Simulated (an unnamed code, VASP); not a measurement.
# Cross-check of NaGeCl3 between VASP and the unnamed code, part 2 of 2

Aim: how closely do two programs agree when they are given the same cell, functional and k mesh? The cell is generated by rule, not measured, and may not be a known phase. The two relaxations start from unlike cells of this crystal (the structure described is the unnamed code's start), so only their ends are compared.

VASP 6.6.1 and the unnamed code.

So far: Set-up; VASP: relaxation of cell and atoms, PBEsol.

The structure was built from a prototype and need not be the compound's stable phase.

### 3. The unnamed code: relaxation of cell and atoms, PBEsol

Level of this step: the unnamed code beside VASP: Kohn-Sham DFT, plane waves, PBEsol (unnamed code).

The unnamed code runs on its default PAW (the set named soft_2) files.

Its own start cell and the same functional and mesh now go to the unnamed code, which takes its cutoff from its data sets.

Input file input.yaml:

```yaml
crystal:
  lattice:
    - [5.1317724219, 0.0, 0.0]
    - [0.0, 5.1317724219, 0.0]
    - [0.0, 0.0, 5.1317724219]
  atoms:
    - { symbol: Na, position: [0.0, 0.0826739835, 0.0826739835] }
    - { symbol: Ge, position: [0.5, 0.4988000496, 0.4988000496] }
    - { symbol: Cl, position: [0.5, 0.4767117752, -0.0045802052] }
    - { symbol: Cl, position: [0.5, -0.0045802052, 0.4767117752] }
    - { symbol: Cl, position: [0.0, 0.4767117752, 0.4767117752] }
kpoints:
  mp_grid: { grid: [6, 6, 6] }
hamiltonian:
  xc: pbesol
scf:
  occupations: { method: fixed }
output:
  forces: true
  stress: true
  eigenvalues: true
relax:
  adjacent_minimum: "off"
  f_tol: 0.002
  max_steps: 120
  cell: { stress_tol: 0.03 }
```

Started as:

```console
> dft run input.yaml --threads 8 --pin off --max-ram 14336MiB --backend cpu --events-out ev --progress --plain --runs-dir out
```

Numbers of over 12 decimals in the logs are rounded to 6 here.

Log:

```text
Engine: dft, aarch64-unknown-linux-gnu
Pseudopotentials: kind: paw
Pseudopotential: Na, paw, valence charge 9, recommended cutoff 420 eV (normal), Na.paw
Pseudopotential: Ge, paw, valence charge 14, recommended cutoff 420 eV (normal), Ge.paw
Pseudopotential: Cl, paw, valence charge 7, recommended cutoff 420 eV (normal), Cl.paw
Functional definition: PBEsol
  exchange = pbesol_x
  correlation = pbesol_c
Crystal: 5 atoms, lattice volume = 135.146 Å³
Basis set: ecut = 420 eV, 2601 PW (Γ), exchange–correlation on 72×72×72 points (8 copies of the dense FFT grid, shifted against one another)
Bands: 27, of which v1, the nominal top of the filled ones, is band 22 counted from 1 (21 counted from 0)
Symmetry: 4 space group operations
Space group: Amm2 (ITA 38), of the structure as read, at distance tolerance 5.1e-5 Å
k-points: 52 of 216 (time reversal used)
Non-local potential: Na, projectors of the file, l = 0: 3, l = 1: 2, l = 2: 1
Non-local potential: Ge, projectors of the file, l = 0: 2, l = 1: 2, l = 2: 3, l = 3: 1
Non-local potential: Cl, projectors of the file, l = 0: 2, l = 1: 2, l = 2: 2
PAW form: soft (Blöchl's): semilocal exchange-correlation on the pseudo side does not see the compensation charge
PAW frozen core: Na, regenerated for the run's functional, and the local potential with it (the file was generated under x = pbe(κ = 0.804, μ = 0.219515), c = pbe(β = 0.066725))
PAW frozen core: Ge, regenerated for the run's functional, and the local potential with it (the file was generated under x = pbe(κ = 0.804, μ = 0.219515), c = pbe(β = 0.066725))
PAW frozen core: Cl, regenerated for the run's functional, and the local potential with it (the file was generated under x = pbe(κ = 0.804, μ = 0.219515), c = pbe(β = 0.066725))
PAW one-centre angular grid: Na, 110 points (default); XC on 64 Gauss nodes
PAW one-centre angular grid: Ge, 590 points (default); XC on 64 Gauss nodes
PAW one-centre angular grid: Cl, 110 points (default); XC on 64 Gauss nodes
Initial density: superposition of atomic densities (neutral atoms: chi_scale 0, normalization atom), corrected by the library's trained network
Initial wavefunctions: pseudopotential atomic-orbital guess
Functional: x = pbesol(κ = 0.804, μ = 0.123457), c = pbesol(β = 0.046)
SCF iter   1: F=—  HF=-8917.263158 eV  |F-HF|=—  |Δ(HF+E_count)|=         —  Δρ=2.80e-3  dr2=1.42e-2  ethr=1.77e-3  ⟨swp⟩=4.8  Hψ=5211  notcnv=0  defer=127
preconditioner: auto → Resta (q_TF=auto, 2.263 Å⁻¹)  ε∞=3.3  [insulator: Δε(μ)=0.640 eV  Ē_g=10.650 eV  n_scr=26 (ndim 8)  ℏωp=16.3 eV  f_vac=0.187  ε∞_Penn≈3.3]
SCF iter   2: F=—  HF=-8917.256472 eV  |F-HF|=—  |Δ(HF+E_count)|=   6.69e-3  Δρ=1.34e-3  dr2=3.27e-3  ethr=3.22e-5  ⟨swp⟩=2.2  Hψ=2647  notcnv=0  defer=155
SCF iter   3: F=—  HF=-8917.255743 eV  |F-HF|=—  |Δ(HF+E_count)|=   7.30e-4  Δρ=2.82e-4  dr2=2.19e-4  ethr=7.43e-6  ⟨swp⟩=2.8  Hψ=2440  notcnv=0  defer=156
SCF iter   4: F=—  HF=-8917.255739 eV  |F-HF|=—  |Δ(HF+E_count)|=   4.02e-6  Δρ=1.14e-4  dr2=2.75e-5  ethr=4.97e-7  ⟨swp⟩=2.1  Hψ=2241  notcnv=0  defer=150
SCF iter   5: F=—  HF=-8917.255711 eV  |F-HF|=—  |Δ(HF+E_count)|=   2.75e-5  Δρ=4.51e-5  dr2=4.45e-6  ethr=6.25e-8  ⟨swp⟩=2.0  Hψ=2501  notcnv=0  defer=63
SCF iter   6: F=—  HF=-8917.255713 eV  |F-HF|=—  |Δ(HF+E_count)|=   1.63e-6  Δρ=1.88e-5  dr2=6.98e-7  ethr=1.01e-8  ⟨swp⟩=2.0  Hψ=2444  notcnv=0  defer=91
SCF iter   7: F=-8917.255713 eV  HF=-8917.255713 eV  |F-HF|=8.35e-8  |Δ(HF+E_count)|=   3.76e-7  Δρ=6.37e-6  dr2=6.90e-8  ethr=2.27e-10  ⟨swp⟩=9.8  Hψ=7535  notcnv=0
SCF 1 converged in 7 iterations: F = -8917.255713 eV  dr2 = 6.90e-8
  greatest PAW one-centre occupation: 0.999 electrons in one spin orbital (limit 2), on the Na atom at site 0 (counted from 0), in its partial waves of l = 0
relax step   1: F+E_penalty+E_count = -8917.25571317 eV  Δ(F+E_penalty+E_count) = +0.000e0 eV  max|allowed force component| = 1.355e-1 eV/Å  Δτ_max = 0.0000 Å  P = +0.365 GPa  Ω = 135.146 Å³  (7 SCF iters, dr2 threshold 1.00e-7 eV, accepted)
[...]
relax step  14: F+E_penalty+E_count = -8917.44218307 eV  Δ(F+E_penalty+E_count) = -6.098e-4 eV  max|allowed force component| = 1.722e-2 eV/Å  Δτ_max = 0.0258 Å  P = -0.030 GPa  Ω = 151.070 Å³  energy of the carried Pulay correction = -1.389e-4 eV  (7 SCF iters, dr2 threshold 3.89e-8 eV, accepted)
[...]
relax step  15: F+E_penalty+E_count = -8917.44223295 eV  Δ(F+E_penalty+E_count) = -4.988e-5 eV  max|allowed force component| = 4.611e-3 eV/Å  Δτ_max = 0.0029 Å  P = +0.009 GPa  Ω = 151.109 Å³  energy of the carried Pulay correction = -1.409e-4 eV  (5 SCF iters, dr2 threshold 1.85e-8 eV, accepted)
[...]
relax step  16: F+E_penalty+E_count = -8917.44223834 eV  Δ(F+E_penalty+E_count) = -5.393e-6 eV  max|allowed force component| = 1.420e-4 eV/Å  Δτ_max = 0.0007 Å  P = -0.002 GPa  Ω = 151.099 Å³  energy of the carried Pulay correction = -1.403e-4 eV  (5 SCF iters, dr2 threshold 1.33e-9 eV, accepted)
[...]
relax step  17: F+E_penalty+E_count = -8917.44237243 eV  Δ(F+E_penalty+E_count) = -1.341e-4 eV  max|allowed force component| = 1.955e-4 eV/Å  Δτ_max = 0.0000 Å  P = -0.003 GPa  Ω = 151.099 Å³  stress off target by 4.65e-3 GPa  SCF on the basis re-selected at this cell (its energy is not comparable with the rows above)  (9 SCF iters)
basis re-selected at this cell: Δ(F+E_penalty+E_count) = -1.341e-4 eV, ΔP = -0.001 GPa vs the last step (what re-selecting the basis moved, of the pressure what is left beyond the Pulay correction that the steps carried, after the strain that the cell walked since its last selection, with what the two solves' SCF thresholds leave and, on support functions, any second-order correction that the steps lacked; it is no m [...]
SCF converged after 9 iterations
Free energy (F): -8917.442372 eV
Harris-Foulkes:  -8917.442372 eV  (|F-HF|=9.09e-12)
Internal energy: -8917.442372 eV  (E = F + TS)
E sigma→0 (E₀):  -8917.442372 eV
Fermi energy:    2.645609 eV
--- Per-component energies (eV) ---
  E_band       = -553.889002
  E_kinetic    = 711.799550
  E_local      = -5531.570065  (includes V_loc(G=0)·N_el)
  E_nonlocal   = 617.404628
  E_hartree    = 2228.806025
  E_xc         = -430.317692
  E_vxc        = -476.853688  (∫ρ·V_xc dr)
  E_paw        = -4151.468501  (= ΣΔE_a)
  E_vpaw       = -332.282056  (= ΣTr[D̂ρ^β])
  E_aug_tail   = 0.000575  (compensation charges beyond the density's cutoff)
  E_ewald      = -2363.304819
  E_core_change = 1.207926  (= ΣΔE_core)
  E_smearing   = -0.000000  (= −TS)
  E_closure    = 0.000000  (closes the sum)
  Σ components = -8917.442372   (vs F -8917.442372, Δ=0.00e0)
--- Forces (eV/Å), atoms counted from 1 ---
  atom   1  Na    -0.00000000     0.00008405     0.00008405
  atom   2  Ge     0.00000000     0.00019527     0.00019527
  atom   3  Cl     0.00000000    -0.00012434    -0.00002549
  atom   4  Cl     0.00000000    -0.00002549    -0.00012434
  atom   5  Cl     0.00000000    -0.00013069    -0.00013069
  max |Σ_I F_I| component: 1.21e-6 eV/Å
--- Stress (GPa, compression-positive) ---
       -0.004650       0.000000       0.000000
        0.000000      -0.001996       0.000177
        0.000000       0.000177      -0.001996
  P = ⅓ Tr σ = -0.0029 GPa (-0.029 kbar)
--- Band table (eV; the first three rows and the last of 52) ---
  k-point 0: bands = [... 18 lower, -0.4841, -0.3433, -0.3380, 0.2367, 5.1928, 6.9052, 7.6613, 7.6741, ... 1 higher]
  k-point 1: bands = [... 18 lower, -0.4350, -0.4076, -0.2015, 0.0953, 5.4150, 6.8413, 7.3691, 7.7648, ... 1 higher]
  k-point 2: bands = [... 18 lower, -0.4502, -0.4158, -0.2555, 0.2637, 5.8240, 6.1767, 7.2828, 7.8770, ... 1 higher]
  k-point 51: bands = [... 18 lower, -0.0875, 0.1144, 0.3705, 2.6456, 4.0398, 4.2343, 4.5662, 6.5002, ... 1 higher]
--- Relaxed structure (15 steps of the walk, 15 accepted, 2 SCFs on fresh bases) ---
  F+E_penalty+E_count = -8917.44237243 eV   max|allowed force component| = 1.955e-4 eV/Å   (the final SCF, on the basis selected at the relaxed cell)
  cell:  # Å, volume = 151.0987 Å³
    - [5.155241, 0, 0]
    - [0, 5.452601, 0.648936]
    - [0, 0.648936, 5.452601]
  atoms:
    - { symbol: Na, position: [0, 0.166799, 0.166799] }
    - { symbol: Ge, position: [0.5, 0.504294, 0.504294] }
    - { symbol: Cl, position: [0.5, 0.430716, -0.054907] }
    - { symbol: Cl, position: [0.5, -0.054907, 0.430716] }
    - { symbol: Cl, position: [0, 0.483416, 0.483416] }
```

Elapsed: 2.2 min, on 8 threads of Arm Neoverse N1, shared host; peak memory 0.66 GiB.

### 4. Comparison

Known differences besides the potentials themselves: fixed occupations in the unnamed code, narrow Gaussian smearing in VASP; the data sets hold 44 valence electrons in the unnamed code (on its default PAW (the set named soft_2) files) and 42 in VASP; the cutoff is 420 eV in the unnamed code and 500 eV in VASP; the unnamed code makes its cores anew for this functional, VASP keeps those of its PBE data sets; the unnamed code adds a Pulay correction to the stress that steers its cell, VASP none. Total energies have different zeros and are not compared.

Both answers:

```tsv
quantity	unnamed code	VASP	difference
volume (Å³)	151.10	150.21	+0.59 %
edge a after relaxation, in the typed setting (Å)	5.155	5.153	+0.03 %
edge b after relaxation, in the typed setting (Å)	5.491	5.473	+0.32 %
```

### 5. Outcome

```
difference in volume (relaxation of cell and atoms, PBEsol) : 0.59 %
```

In words: The difference in volume is 0.59 % (relaxation of cell and atoms, PBEsol), within the 1.2 % picked in this series as the mark of a large difference, as far as the stopping tolerances let one tell. The data sets hold unlike numbers of valence electrons (44 in the unnamed code and 42 in VASP), so part of the differences may come from the potentials. 2 further pairs of this series are not shown here. Such differences can come from data sets, numerical settings and the points named under the comparisons, not from the functional's error against experiment.

[Lines on the potential files, build, host, timing and source positions are cut from VASP's logs without a mark.]

[Logs are printed without paths, hosts, clocks, repeated set-up lines and the standing remarks that a program may print on its own settings, such as how far it seeks lower states.]

[Hosts, paths, dates, database ids (printed as entryN), source tags and the programs' standing remarks are cut or masked in the printed files.]

[VASP runs that did not converge can be left out without a line of their own.]
